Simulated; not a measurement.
InGa₃N₄, ordered on the zincblende lattice with 8 atoms a cell, 8 atoms and 72 valence electrons in a cell of about 99 Å³, was run 7 times, each time on 4 threads of Arm Neoverse V1, with other jobs on the host. The times are single readings and vary with the host's load.

```tsv
run	k mesh	irreducible k	cutoff (eV)	plane waves	bands	SCF iterations	wall time	peak host memory (GiB)
relaxation, PBE	8×8×8	59	420	1991	44	61	?	?
relaxation, r2SCAN	8×8×8	59	500	2477	44	30	?	?
bands, PBE	8×8×8	59	420	1975	42	6	15 s	0.55
single point, r2SCAN	8×8×8	59	500	2477	42	8	24 s	0.84
single point, HSE06	4×4×4	13	420	1975	42	14	?	?
single point, PBE+SOC	8×8×8	59	420	1975	84	10	74 s	1.5
single point, PBE0	4×4×4	13	420	1975	42	14	110 s	1.8
```

Problem. Estimate the missing times and memories.

Solution.
```json
{"run": "relaxation, r2SCAN", "wall time": "63 s", "peak host memory (GiB)": "0.89"}
{"run": "single point, HSE06", "wall time": "110 s", "peak host memory (GiB)": "1.8"}
{"run": "relaxation, PBE", "wall time": "62 s", "peak host memory (GiB)": "0.55"}
```

Only the levels marked +SOC include spin-orbit coupling.
